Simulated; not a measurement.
# TaSe2: the cost of one run

Computed with an electronic-structure code (DFT LDA, scalar-relativistic, plane waves, PAW, unless a step's input says otherwise).

2 further runs of the same task are left out: 1 that didn't finish, 1 set aside as unsound or not needed.

### Step 1. The starting structure

The structure is hexagonal, space group P6_3/mmc (No. 194). Conventional cell: a = 3.474 Å, b = 3.474 Å, c = 13.421 Å, α = 90.00°, β = 90.00°, γ = 120.00°. Around Ta (site symmetry -6m2) lie 6 Se at 2.61 Å. Around Se (site symmetry 3m) lie 3 Ta at 2.61 Å.

Structure file:

```
Ta Se
1.0
     3.47410    0.00000    0.00000
    -1.73705    3.00866    0.00000
     0.00000    0.00000   13.42059
Ta Se
2 4
Direct
  0.33333 0.66667 0.25000
  0.66667 0.33333 0.75000
  0.33333 0.66667 0.87411
  0.66667 0.33333 0.12589
  0.66667 0.33333 0.37411
  0.33333 0.66667 0.62589
```

Source of the structure: the Materials Project (structure only).

(A quick probe on a coarse mesh, which set the mesh and smearing, is not shown.)

### Step 3. Relaxing cell and atoms

input.yaml reads:

```yaml
crystal:
  lattice:
    - [3.47410093, 0.0, 0.0]
    - [-1.73705046, 3.00865966, 0.0]
    - [0.0, 0.0, 13.42058964]
  atoms:
    - { symbol: Ta, position: [0.33333333, 0.66666667, 0.25] }
    - { symbol: Ta, position: [0.66666667, 0.33333333, 0.75] }
    - { symbol: Se, position: [0.33333333, 0.66666667, 0.87410761] }
    - { symbol: Se, position: [0.66666667, 0.33333333, 0.12589239] }
    - { symbol: Se, position: [0.66666667, 0.33333333, 0.37410761] }
    - { symbol: Se, position: [0.33333333, 0.66666667, 0.62589239] }
basis:
  ecutwfc: 420
kpoints:
  mp_grid: { grid: [12, 12, 4] }
hamiltonian:
  xc: lda
scf:
  occupations: { method: gaussian, width: 0.1 }
output:
  forces: true
  stress: true
  eigenvalues: true
  write_density: true
  write_potential: true
  elf: true
  volumetric_format: npy
relax:
  adjacent_minimum: "off"
  f_tol: 0.005
  max_steps: 80
  cell: { stress_tol: 0.05 }
```

On the command line:

```bash
$ dft run input.yaml --threads 4 --pin off --max-ram 8192MiB --backend cpu --events-out ev --progress --plain --runs-dir out
```

What time and memory should one allow on 4 threads of Intel Xeon Platinum 8259CL at 2.50GHz (Skylake/Cascade Lake), shared host?

About 39 s, with a peak of 0.76 GiB.
